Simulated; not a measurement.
# Property card for Ti4N3O

The calculation used an electronic-structure code, DFT PBE, scalar-relativistic, plane waves, PAW.

Settings: cutoff 420 eV, Γ-centred mesh 12×12×6 on the computed 8-atom cell, Gaussian smearing of 0.10 eV; no spin polarisation.

The structure is relaxed at this level of theory with its symmetry kept, and needn't be the ground state of this composition.

Space group P4/mmm (No. 123), tetragonal, a = 3.011 Å, c = 8.520 Å. Ti on a site of symmetry 4/mmm is surrounded by 2 N at 2.12 Å and 4 O at 2.13 Å; Ti on a site of symmetry 4mm has 5 N at 2.05–2.13 Å and 1 O at 2.21 Å; Ti on a second site of symmetry 4/mmm has 6 N at 2.13–2.14 Å; N on a site of symmetry 4mm is surrounded by 6 Ti at 2.12–2.14 Å; N on a site of symmetry 4/mmm has 6 Ti at 2.05–2.13 Å; around O lie 6 Ti at 2.13–2.21 Å.

```json
{
 "Volume per atom": "9.66 Å³",
 "Formation energy from the elements' standard states (uncorrected)": "-1.876 eV/atom",
 "Kohn–Sham band gap": "none (metal)",
 "Density of states at the Fermi level": "4.1 states/eV per cell",
 "Orbital (Löwdin) character within 0.5 eV of the Fermi level": "Ti 3d 86 %, N 2p 9 %",
 "Bulk modulus": "256 GPa",
 "Its pressure derivative": "4.5",
 "Bader charge by site (e)": "Ti (1 in the cell) 1.67, Ti (2 in the cell) 1.71, Ti (1 in the cell) 1.69, N (2 in the cell) -1.79, N (1 in the cell) -1.77, O (1 in the cell) -1.45"
}
```

A magnetic start lost its moments in a first run, so spin was left out; other magnetic orders weren't tried.

The cell was found from a structure generator's guess, not taken from experiment. Löwdin shares on free-atom orbitals overweight diffuse shells.

Wall-clock times with 8 atoms in the input, where recorded: PBE single point (2 runs), 28 s to 2.4 min each; PBE cell relaxation, 3 min. They ran on one thread of Intel Xeon at 2.7 GHz. Launch command: `dft run input.yaml --threads 1 --pin off --max-ram 2560MiB --backend cpu --events-out ev --progress --plain --runs-dir out`. Each time covers all that its run computed. The hosts were shared, and the program was a development build.
